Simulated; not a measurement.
Structure relaxation of Zr3C

Computed with DFT PBE, scalar-relativistic, plane waves, PAW. Cutoff 420 eV, Γ-centred k mesh, Gaussian smearing, no spin polarisation in the final step.

Zr3C was placed on the anti-BiF3 (D0_3) structure type (Fm-3m, No. 225), with C in place of Bi, Zr in place of F, at a guessed volume.

```yaml
crystal:
  lattice:
    - [0.00000, 3.18016, 3.18016]
    - [3.18016, 0.00000, 3.18016]
    - [3.18016, 3.18016, 0.00000]
  atoms:
    - { symbol: Zr, position: [0.50000, 0.50000, 0.50000] }
    - { symbol: Zr, position: [0.25000, 0.25000, 0.25000] }
    - { symbol: Zr, position: [0.75000, 0.75000, 0.75000] }
    - { symbol: C, position: [0.00000, 0.00000, 0.00000] }
```

Steps on the 6×6×6 mesh (4 atoms). 5 of 5 steps are shown, and the free energy counts from the last. Trial steps that were taken back and renewals of the plane-wave basis can be among the rows.

```csv
step,ΔF (meV/atom),V (Å³/atom),P (GPa)
1,38.2,16.08,9.88
2,22.0,18.55,-5.63
3,1.6,17.57,-0.75
4,1.2,17.45,-0.09
5,0.0,17.45,-0.03
```

A final relaxation ran on a 12×12×12 mesh. The relaxed crystal, Fm-3m (No. 225):

Space group Fm-3m (No. 225). a = 6.543 Å, b = 6.543 Å, c = 6.543 Å, α = 90.00°, β = 90.00°, γ = 90.00°
```
atom site symmetry x y z
  Zr    4b m-3m  0.5000  0.0000  0.0000
  Zr    8c      -43m  0.2500  0.7500  0.7500
   C    4a m-3m  0.0000  0.0000  0.0000
```

| Item | Value |
| --- | --- |
| Volume per atom | 17.51 Å³ |
| Density | 6.77 g/cm³ |
| Energy over the elements | 0.99 eV/atom |
| Gap on the 12×12×12 mesh | 0 eV (a metal) |

Energies over the elements count from the elements' standard structures at the same level, with no empirical corrections.

The final run used a 12×12×12 mesh on its 4-atom cell and 0.10 eV smearing. The k mesh leaves about 4 meV/atom of noise in metals.

A structure relaxed within its symmetry needn't be a true minimum.

Cost: 3 runs of about 0.8 core-minutes in all, on Arm Neoverse V1 (shared hosts).